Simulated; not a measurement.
Theory: DFT PBE, scalar-relativistic, plane waves, PAW. Settings: cutoff 420 eV, Γ-centred meshes spaced at most about 0.3 Å⁻¹, and about 0.25 Å⁻¹ or finer for metals (2π included), Gaussian smearing. Spin is collinear.

Temperature and zero-point effects are left out.

Compare these two cells of Li3V, each relaxed at this level.

A. (parallel moments up to 3.0 μB)

```
CELL_PARAMETERS angstrom
0.00000 3.31887 3.31887
3.31887 0.00000 3.31887
3.31887 3.31887 0.00000
ATOMIC_POSITIONS crystal
Li 0.50000 0.50000 0.50000
Li 0.25000 0.25000 0.25000
Li 0.75000 0.75000 0.75000
V 0.00000 0.00000 0.00000
```

B. (parallel moments up to 3.0 μB)

```
CELL_PARAMETERS angstrom
4.12774 0.00000 0.00000
0.00000 4.12774 0.00000
0.00000 0.00000 4.12774
ATOMIC_POSITIONS crystal
Li 0.00000 0.50000 0.50000
Li 0.50000 0.00000 0.50000
Li 0.50000 0.50000 0.00000
V 0.00000 0.00000 0.00000
```

Question: Which is lower in energy, and by how much?

Answer: B is lower, by 93 meV/atom. A has the BiF3 (D0_3) type, space group Fm-3m (No. 225), 18.3 Å³/atom and no gap on its mesh; B has the Cu3Au (L1_2) type, space group Pm-3m (No. 221), 17.6 Å³/atom and no gap. Counting all near atoms (those within 1.25 times the shortest distance at each site; a plus sign parts nearer from farther groups), A has Li 8+6, V 8+6 and B has Li 12, V 12. The denser one is the lower, and pressure would at first widen the difference. Even the lower one lies +0.47 eV/atom against the reference forms of the elements (uncorrected), so neither is stable at this level. Both come from invented guesses.

Another magnetic order may lie lower. Cells relaxed within their symmetry can be saddle points.
